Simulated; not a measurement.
Two free-standing sheets computed with a plane-wave code: WSi2P4 (MoSi2N4-type monolayer, relaxed with r2SCAN, a = 3.469 Å); Zr2CO2 (MXene monolayer, relaxed with r2SCAN, a = 3.301 Å). These are one-electron levels of isolated sheets against the vacuum level; interface dipoles and quasiparticle corrections are left out. All cells are spin-unpolarised, without nuclear motion, and some may be hypothetical.

```
 level  WSi2P4 valence top (eV)  WSi2P4 conduction bottom (eV)  Zr2CO2 valence top (eV)  Zr2CO2 conduction bottom (eV)
   PBE                    -5.07                          -4.56                    -5.22                          -4.25
r2SCAN                    -5.20                          -4.63                    -5.42                          -4.18
 HSE06                    -5.33                          -4.54                    -5.73                          -4.04
  PBE0                    -5.62                          -4.26                    -6.07                          -3.70
```

Task: Work out the band offsets of the pair with HSE06.

Result: Valence offset: -5.33 − (-5.73) = 0.40 eV, with WSi2P4 on top. Conduction offset: |-4.54 − (-4.04)| = 0.50 eV, with WSi2P4 lower.

Task: Which type of alignment is that, and where do carriers collect?

Result: Type I: both edges of WSi2P4 lie inside the gap of Zr2CO2, so electrons and holes collect in WSi2P4. All levels in the table give this type.

Task: What is the lattice mismatch?

Result: (3.301 − 3.469)/3.469 = -4.8 %, so a stack forms a moiré pattern or strains both layers.

Task: Do the edges of Zr2CO2 straddle the water redox levels at pH 0, −4.44 and −5.67 eV?

Result: The conduction bottom, -4.04 eV, lies 0.40 eV above H⁺/H₂, and the valence top, -5.73 eV, 0.06 eV below O₂/H₂O: too close to call, since an edge lies within 0.15 eV of a redox level.

Spin-orbit coupling is left out, which matters wherever the heavy atoms make up the band edges.

The meshes of the hybrids are coarse, so their gaps aren't converged to the digits shown.

For some runs the program warns that the potential is rough where the density is thin, which bears on empty states near the vacuum.

Wall time of the runs with 5 to 7 atoms in the input: PBE band structure (2 runs), 4.2 to 4.5 s each; r2SCAN single point (2 runs), 7.4 to 8.7 s each; PBE relaxation (2 runs), 17 to 26 s each; r2SCAN relaxation (2 runs), 26 to 41 s each; PBE0 single point (2 runs), 84 to 87 s each; HSE06 single point (2 runs), 84 to 93 s each. They ran on 4 threads of AMD EPYC 9R45 (Zen 5) or Arm Neoverse V2. Launch command: `dft run input.yaml --threads 4 --pin off --max-ram 5529MiB --backend cpu --events-out ev --progress --plain --runs-dir out`. The times give a sense of scale, and aren't a controlled comparison. The hosts were shared, and the program was a development build.
